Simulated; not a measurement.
# TiHSe2: the cost of one run

Computed with an electronic-structure code (DFT PBE+D3(BJ), scalar-relativistic, plane waves, PAW, unless a step's input says otherwise).

29 further runs of the same task are left out: 1 that didn't finish, 28 set aside as unsound or not needed.

**1. The starting structure**

Symmetry: Cm, No. 8, monoclinic system. The conventional cell has a = 6.035 Å, b = 3.484 Å, c = 20.128 Å, α = 90.00°, β = 90.00°, γ = 90.00°. Ti (site symmetry m) is surrounded by 1 H at 1.43 Å. Around Se (site symmetry m) lie 2 H at 1.80 Å and 3 Ti at 2.55 Å. Se (site symmetry m) has 3 Ti at 2.55 Å as nearest neighbours. H (site symmetry m) is surrounded by 1 Ti at 1.43 Å.

Structure file:

```cif
data_structure
_symmetry_space_group_name_H-M 'Cm'
_symmetry_Int_Tables_number 8
_cell_length_a 6.0346
_cell_length_b 3.4841
_cell_length_c 20.1285
_cell_angle_alpha 90.000
_cell_angle_beta 90.000
_cell_angle_gamma 90.000
_cell_volume 423.21
loop_
_atom_site_label
_atom_site_type_symbol
_atom_site_symmetry_multiplicity
_atom_site_Wyckoff_symbol
_atom_site_fract_x
_atom_site_fract_y
_atom_site_fract_z
_atom_site_occupancy
Ti1 Ti 2 a 0.00000 0.00000 0.27644 1
Se1 Se 2 a 0.83333 0.50000 0.35415 1
Se2 Se 2 a 0.16667 0.50000 0.19872 1
H1 H 2 a 0.38889 0.50000 0.33925 1
```

This is the geometry of the first run shown, built on a cell relaxed beforehand with the same method.

**2. Plan of the line**

Atoms count from 1 in the order of the input.

H is moved along a line over the surface and along the normal, above a rigid substrate.

First coordinate, position of H4 along the long diagonal of the hexagonal surface cell, from above Se2: 9 values from 0.00 to 5.36 Å, periodic. Second coordinate, height of H4 above the plane of Se2: 8 values from −0.30 to 3.27 Å.

Nothing else is relaxed. Points are written as (first, second).

**3. The run at (3.35 Å, −0.30 Å)**

The cell repeats along c, and a dipole correction in the vacuum removes the field between the copies.

Contents of input.yaml:

```yaml
crystal:
  lattice:
    - [3.4841060086, 0.0, 0.0]
    - [-1.7420530043, 3.0173243129, 0.0]
    - [0.0, 0.0, 20.1284963018]
  atoms:
    - { symbol: Ti, position: [0.0, 0.0, 0.2764363551] }
    - { symbol: Se, position: [0.3333333333, 0.6666666667, 0.3541494702] }
    - { symbol: Se, position: [0.6666666667, 0.3333333333, 0.1987232399] }
    - { symbol: H, position: [0.8888888889, 0.1111111111, 0.3392452272], spin: 1.0 }
basis:
  ecutwfc: 420
kpoints:
  mp_grid: { grid: [9, 9, 1] }
hamiltonian:
  xc: pbe
  dispersion: d3bj
scf:
  occupations: { method: gaussian, width: 0.1 }
output:
  forces: true
  eigenvalues: true
  populations: true
magnetization:
  spin_polarized: true
efield:
  axis: 3
  dipole_correction: true
  ramp_width: 0.04
```

The run is started by

```
> dft run input.yaml --threads 1 --pin off --max-ram 3072MiB --backend cpu --events-out ev --progress --plain --runs-dir out
```

Q: Estimate wall time and peak memory on 1 thread of Arm Neoverse V2, shared host.

About 42 s, with a peak of 0.54 GiB.
